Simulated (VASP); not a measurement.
Set up this calculation in VASP 6.6.1, as the native input.

```
Task                   : relaxation of cell and atoms
Functional             : PBE
Potentials or basis    : VASP PAW PBE potentials, release 64 (Re, Se)
Cutoff                 : 600 eV
k mesh                 : 10 × 10 × 10
Occupations            : fermi-dirac, width 0.03 eV
Spin                   : no spin polarisation
Dipole correction      : no
Further INCAR settings : ALGO = Normal; EDIFF = 1e-06; IBRION = 2; EDIFFG = -0.005; NSW = 100; ISIF = 3
```

The structure of ReSe2 lies in POSCAR:

```
ReSe2
1.0
    0.0000000000      2.8717341555      2.8717341555
    2.8717341555      0.0000000000      2.8717341555
    2.8717341555      2.8717341555      0.0000000000
Re Se
1 2
Direct
    0.0000000000      0.0000000000      0.0000000000
    0.2500000000      0.2500000000      0.2500000000
    0.7500000000      0.7500000000      0.7500000000
```

The cell comes from a database or a generator and needn't be the stable form of this composition.

The cell isn't the ideal one: cell and atoms relaxed from a first guess.

One way to write it, as run:

INCAR

```
SYSTEM = ReSe2
  PREC = Accurate
  ENCUT = 600
  EDIFF = 1E-6
  ISMEAR = -1
  SIGMA = 0.03
  LREAL = .FALSE.
  LASPH = .TRUE.
  NELM = 60
  ALGO = Normal
  ISIF = 3
  LWAVE = .FALSE.
  LCHARG = .FALSE.
  GGA = PE
  IBRION = 2
  NSW = 100
  EDIFFG = -0.005
```

KPOINTS

```
Automatic mesh
0
G
  10 10 10
  0 0 0
```

Potentials or basis: VASP PAW PBE potentials, release 64 (Re, Se).

Run with:

```bash
$ cat potpaw_PBE.64/Re/POTCAR potpaw_PBE.64/Se/POTCAR > POTCAR
$ mpirun -np 1 vasp_std > vasp.out
```

It gave:

```
Relaxed volume                         : 18.82 Å³/atom
Relaxed cell                           : a = 4.306 Å, b = 4.306 Å, c = 4.306 Å, α = 60.00°, β = 60.00°, γ = 60.00°
Space group after relaxing (to 0.05 Å) : Fm-3m (No. 225)
Energy gained by relaxing              : 306.4 meV/atom
Ionic steps                            : 5
Pressure after relaxing                : 0.0 GPa
Band gap on the k mesh                 : none (metal or under the smearing width)
```

Caveat: the volume moved by over 15 % at a fixed basis, so the end points are rough.

It took 50 s on 1 thread of Intel(R) Xeon(R) 6975P-C (Granite Rapids), on a shared host, peak memory 0.21 GiB.
